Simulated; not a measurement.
ThSi2 in the MoSi2-type structure

Computed with an electronic-structure code (plane waves, PAW, 420 eV cutoff): PBE, scalar-relativistic, no spin polarisation, Γ-centred 14×14×14 mesh, 0.05 eV Gaussian smearing; PAW files: the program's generated set soft_2.

```cif
data_structure
_symmetry_space_group_name_H-M 'P 1'
_symmetry_Int_Tables_number 1
_cell_length_a 5.7057
_cell_length_b 5.7057
_cell_length_c 5.7057
_cell_angle_alpha 144.812
_cell_angle_beta 144.812
_cell_angle_gamma 50.614
_cell_volume 61.37
loop_
_atom_site_label
_atom_site_type_symbol
_atom_site_fract_x
_atom_site_fract_y
_atom_site_fract_z
_atom_site_occupancy
Th1 Th 0.00000 0.00000 0.00000 1
Si1 Si 0.29531 0.29531 0.00000 1
Si2 Si 0.70469 0.70469 0.00000 1
```

The start was a prototype's sites filled with these elements. The Crystallography Open Database lists the compound in space group P6/mmm, so this is a trial structure.

The geometry was relaxed with PBE and stays fixed; the gap of the first row includes a band path, the others are on their meshes. A negative pressure means that the level wants a smaller cell.

```csv
level,k-mesh,gap (eV),P (GPa),f electrons (Löwdin),rough cost (core-min)
PBE,14×14×14,metal,0.0,0.54,–
r²SCAN,"14×14×14, 500 eV",metal,0.3,0.51,0.8
PBEsol,14×14×14,metal,-3.1,0.54,0.27
PBE with spin–orbit coupling,14×14×14,metal,-0.1,0.52,2.6
```

What do the gap and the pressure become under LDA (14×14×14)?

Gap zero (metallic), pressure -4.6 GPa; cost of the order of 17 core-seconds.

**Why the levels differ.**

To first order a pressure P at this geometry moves the equilibrium volume by ΔV/V ≈ P/B0, with B0 = 93 GPa from PBE's equation of state: PBEsol −3.15/93.5 = −3.4 %, about 19.8 Å³/atom; LDA −4.64/93.5 = −5.0 %, about 19.4 Å³/atom (from 20.46). These are estimates, not relaxations.

The pressures rise from LDA over PBEsol to PBE. The gradient terms favour an uneven density and so weaken the binding; PBEsol's are smaller than PBE's, and LDA has none.

Pressures are a third of the stress tensor's trace; costs are rough, on shared cores (Arm Neoverse V1).
